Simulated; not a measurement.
MgHgSe2, ordered on the zincblende lattice with 4 atoms a cell was relaxed with r2SCAN, strained in 2 ways (changes of length per length), its atoms relaxed again with r2SCAN, and run with r2SCAN in a plane-wave code. These are computed values for a spin-unpolarised cell that may be hypothetical; none is a measurement.

Xy shear, engineering strain (angle) -5.87 %. Input:
```yaml
crystal:
  lattice:
    - [4.3138610711, -0.1266118224, 0.0]
    - [-0.1266118224, 4.3138610711, 0.0]
    - [0.0, 0.0, 5.9854478175]
  atoms:
    - { symbol: Mg, position: [0.0, 0.0, 0.0] }
    - { symbol: Se, position: [0.0, 0.5, 0.2354752518] }
    - { symbol: Hg, position: [0.5, 0.5, 0.5] }
    - { symbol: Se, position: [0.5, 0.0, 0.7645247482] }
kpoints:
  mp_grid: { grid: [6, 6, 4] }
  band_path:
    path:
      - [0.0, 0.0, 0.0]
      - [0.0, 0.5, 0.0]
      - [0.5, 0.5, 0.0]
      - [0.0, 0.0, 0.5]
      - [0.0, 0.5, 0.5]
      - [0.5, 0.5, 0.5]
    npoints: 1
hamiltonian:
  xc: r2scan
scf:
  occupations: { method: fixed }
  n_extra_bands: 5
output:
  forces: true
  stress: true
  eigenvalues: true
```

Main results, then levels in eV from the Fermi energy at the points of the path (names of the unstrained zone, bands numbered from 0):
```
Crystal: 4 atoms, lattice volume = 111.290 Å³
Basis set: ecut = 500 eV, 2821 PW (Γ)
Symmetry: 4 space group operations
Space group: C222 (ITA 21)
k-points: 39 of 144 (time reversal used)
Free energy (F): -26713.865229 eV
Fermi energy:    6.124812 eV
--- Stress (GPa, compression-positive) ---
       -0.056320       0.538401       0.000000
        0.538401      -0.056320       0.000000
        0.000000       0.000000       0.025157
  P = ⅓ Tr σ = -0.0292 GPa (-0.292 kbar)
```
```tsv
point	band_27	band_28	band_29	band_30	band_31	band_32	band_33
Γ	-1.949	-0.291	-0.204	0.000	0.929	3.719	4.271
X	-2.076	-1.912	-1.216	-0.599	3.345	5.138	5.908
M	-1.967	-1.893	-1.608	-1.594	2.628	3.419	3.612
Z	-1.603	-1.506	-0.736	-0.631	3.031	4.135	4.584
R	-1.238	-0.979	-0.562	-0.454	1.819	4.003	6.439
A	-2.515	-2.132	-2.102	-2.018	4.334	5.505	5.569
```

r2SCAN gives a direct gap of 0.93 eV at Γ. The mean stress is close to zero (-0.03 GPa).

Uniaxial -0.86 % along z, other directions held. These blocks change:
```yaml
crystal:
  lattice:
    - [4.3138610711, 0.0, 0.0]
    - [0.0, 4.3138610711, 0.0]
    - [0.0, 0.0, 5.9339729663]
  atoms:
    - { symbol: Mg, position: [0.0, 0.0, 0.0] }
    - { symbol: Se, position: [0.0, 0.5, 0.2350904555] }
    - { symbol: Hg, position: [0.5, 0.5, 0.5] }
    - { symbol: Se, position: [0.5, 0.0, 0.7649095445] }
```

```
Crystal: 4 atoms, lattice volume = 110.428 Å³
Basis set: ecut = 500 eV, 2797 PW (Γ)
Symmetry: 8 space group operations
Space group: P-4m2 (ITA 115)
k-points: 30 of 144 (time reversal used)
Free energy (F): -26713.874853 eV
Fermi energy:    6.121845 eV
--- Stress (GPa, compression-positive) ---
        0.374633       0.000000       0.000000
        0.000000       0.374633       0.000000
        0.000000       0.000000       0.468973
  P = ⅓ Tr σ = 0.4061 GPa (4.061 kbar)
```
```tsv
point	band_27	band_28	band_29	band_30	band_31	band_32	band_33
Γ	-1.935	-0.190	0.000	0.000	1.054	3.805	4.328
X	-1.990	-1.807	-1.151	-0.522	3.490	5.240	6.023
M	-1.847	-1.662	-1.662	-1.540	2.778	3.606	3.606
Z	-1.495	-1.495	-0.603	-0.603	3.162	4.271	4.681
R	-1.156	-0.845	-0.454	-0.412	1.950	4.150	6.579
A	-2.457	-2.055	-2.055	-1.945	4.520	5.684	5.684
```

The r2SCAN gap is direct at Γ: 1.05 eV. The mean pressure is +0.41 GPa (compression positive), so r2SCAN would enlarge the cell's volume.

Spin-orbit coupling is left out; in compounds of Pb, Bi, Tl or Hg it can lower a gap by up to about 1 eV, split its edges or invert the bands.

Of two timed runs behind this (r2SCAN single point; inputs of 4 atoms), the shorter needed 6.6 s of wall time and the longer 8.7 s, on 4 threads (processor not recorded). The program was a development build.
